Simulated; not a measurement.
Theory: DFT PBE, scalar-relativistic, plane waves, PAW. Cutoff 420 eV, Γ-centred meshes of about 0.25 Å⁻¹ or finer for metals and 0.3 Å⁻¹ for insulators (2π included), Gaussian smearing. No spin polarisation.

A search for Sc2AlN2 relaxed 33 candidates briefly (structure types from databases with the species swapped, cells proposed by chemical analogy and random cells on Wyckoff sites, of up to 10 atoms) and refined the best few, then tested the leader with random kicks and phonons.

The zero of energy is the elements' standard structures at the same level (N₂ as a molecule); no fitted shifts are applied.

Problem. What is the best cell found for Sc2AlN2?

Solution. Space group I4/mmm (No. 139), tetragonal, a = 3.204 Å, c = 12.192 Å. Sc is surrounded by 5 N at 2.18–2.27 Å and 4 Al at 3.00 Å; Al has 2 N at 1.96 Å and 8 Sc at 3.00 Å; N has 1 Al at 1.96 Å and 5 Sc at 2.18–2.27 Å. It came from a cell built on the sites of a database cell of Sc2BC2 (I4/mmm). The next of the refined candidates lies 43 meV/atom higher. Its energy over the elements is −1.42 eV/atom, and it has no gap on the mesh. Its phonons show no imaginary mode at Γ, the only point computed. With its atoms moved at random it came back.

```xyz
5
Lattice="-1.6019 1.6019 6.0958 1.6019 -1.6019 6.0958 1.6019 1.6019 -6.0958" Properties=species:S:1:pos:R:3 pbc="T T T"
Sc    0.0000    0.0000    8.0557
Sc    0.0000    0.0000    4.1358
Al    0.0000    0.0000    0.0000
N     0.0000    0.0000   10.2359
N     0.0000    0.0000    1.9556
```

It is the lowest that this search found, not a proven ground state; larger cells weren't tried, and a mixture of other phases may lie lower. The runs of the search kept here took about 100 CPU minutes on Intel(R) Xeon(R) Processor @ 2.70GHz, a shared host. Some candidate types were left out of the draw beforehand, so a known form may be missing.

The coordinates describe double layers of rock-salt-like ScN separated by square sheets of Al, with each Al held between two N atoms in a linear N–Al–N bridge. Sc thus keeps most of the nitrogen environment it has in ScN, while Al gives up the tetrahedral nitride coordination it normally prefers.

Electron counting accounts for the missing gap. Two Sc³⁺ already balance two N³⁻, so the valence electrons of Al are left over, probably in Al s–p and Sc d states. Their number is odd per primitive cell, so a calculation without spin must leave a band partly filled, and the metallic result doesn't hinge on the usual PBE gap underestimate.

The negative energy over the elements mainly reflects strong Sc–N bonding, with a contribution from Al–N, and so says little about whether the ternary phase would form. The composition is exactly that of two ScN plus one Al, and given how strongly ScN is bound, that mixture is probably the more stable.
